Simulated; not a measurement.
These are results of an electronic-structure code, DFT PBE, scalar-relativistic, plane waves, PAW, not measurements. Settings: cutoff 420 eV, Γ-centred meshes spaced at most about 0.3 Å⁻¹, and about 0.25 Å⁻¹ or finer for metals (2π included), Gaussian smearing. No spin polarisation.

These are static total energies at zero pressure.

Question: Which of these relaxed structures of Cd₄Te₃O is the lowest in energy?
A. Space group P-4m2 (No. 115), tetragonal, a = 4.468 Å, c = 11.961 Å. Around Cd on its first site lie 2 O at 2.35 Å and 2 Te at 2.84 Å; Cd on its second site is surrounded by 4 Te at 2.83–2.84 Å; Te on a site of symmetry -4m2 has 4 Cd at 2.84 Å; O is surrounded by 4 Cd at 2.35 Å; 1 more site not described.
B. Space group I-42m (No. 121), tetragonal, a = 6.263 Å, c = 12.253 Å. Cd has 1 O at 2.26 Å and 3 Te at 2.84–2.91 Å; Te on a site of symmetry -4 is surrounded by 4 Cd at 2.84 Å; around Te on a site of symmetry -42m lie 4 Cd at 2.91 Å; around O lie 4 Cd at 2.26 Å.
C. Space group Pmm2 (No. 25), orthorhombic, a = 4.434 Å, b = 9.052 Å, c = 5.997 Å. Cd on a site of symmetry m has 1 O at 2.23 Å and 3 Te at 2.84–2.93 Å; Cd on a site of symmetry mm2 is surrounded by 4 Te at 2.81–2.82 Å; Te on a site of symmetry m is surrounded by 4 Cd at 2.81–2.86 Å; O has 2 Cd at 2.23 Å and 2 Cd at 2.42 Å; 2 more sites not described.

Answer: B. The next of these, C, lies 29 meV/atom higher. Counting O or Te atoms around Cd (for each partner element, those within 1.25 times its shortest distance or 1.15 times the sum of covalent radii, where it is the nearest in units of that sum or under 1.3; a plus sign parts groups by distance over the sum of covalent radii; a slash parts the counts of unlike sites): B has Cd 4; C has Cd 2+2/4; A has Cd 4. All come from invented guesses.

For metals, differences of a few meV/atom aren't resolved. These runs have no spin–orbit coupling, which can matter for Te. Cells relaxed within their symmetry can be saddle points. Some candidate types were left out of the draw beforehand, so a known form may be missing.
